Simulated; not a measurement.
Trial structure of AlSiB2, not yet relaxed:

```
CELL_PARAMETERS angstrom
1.55495 0.89775 3.83367
-1.55495 0.89775 3.83367
0.00000 -1.79550 3.83367
ATOMIC_POSITIONS crystal
Al 0.85892 0.85892 0.85892
Si 0.05118 0.05118 0.05118
B 0.33333 0.33333 0.33333
B 0.66667 0.66667 0.66667
```

The calculation used DFT PBE, scalar-relativistic, plane waves, PAW. Plane waves to 420 eV, a k mesh through Γ of 6×6×6 on the computed 4-atom cell and Gaussian smearing (0.10 eV); no spin polarisation.

Formation energies are uncorrected and refer to the elements' standard structures at the same level.

Q: Estimate its pressure, forces and energy as it stands.

A: The pressure is 90.1 GPa (the mean over three directions, positive in compression), the largest force is 6.25 eV/Å, and the energy is +1.74 eV/atom against the elements. The shortest distance is 1.80 Å.

Q: Is it a good guess?

A: A poor one: relaxing gains about 1.5 eV/atom (the start's value is from the coarse mesh, so the gain is rough) in 25 ionic steps and ends at +0.27 eV/atom on the finer mesh. The symmetry stays R3m (No. 160). The volume per atom grows by 31.8 %, from 8.0 to 10.6 Å³. The shortest distance goes from 1.80 Å (B–B) to 1.73 Å (B–B). The ratio c/a of the conventional cell changes by a factor of 1.49. Conventional cell: a = 2.986 Å, c = 16.439 Å. Around Al lie 6 B at 2.33–2.45 Å, 3 Si at 2.69 Å and 6 Al at 2.99 Å; Si is surrounded by 6 B at 2.40–2.53 Å, 3 Al at 2.69 Å and 6 Si at 2.99 Å; B on its first site has 3 B at 1.73 Å, 3 Si at 2.40 Å and 3 Al at 2.45 Å; 1 more site not described.

The last run used an 18×18×18 mesh for its 4-atom cell and Gaussian smearing of 0.10 eV. The cell is a metal run without spin; a magnetic state may lie lower. The relaxation can't lower the symmetry of the start, and the grade says only how near the guess is to its own end. A structure relaxed within its symmetry needn't be a true minimum.

Wall times with 4 atoms in the input, where recorded: PBE single point, 3.3 s; PBE cell relaxation (2 runs), 70 s to 9.4 min each. They ran on one thread of Intel Xeon at 2.5 GHz (Skylake/Cascade Lake). Launch command: `dft run input.yaml --threads 1 --pin off --max-ram 2560MiB --backend cpu --events-out ev --progress --plain --runs-dir out`. This isn't a like-for-like benchmark. The hosts were shared, so the times are rough. The program was a development build.
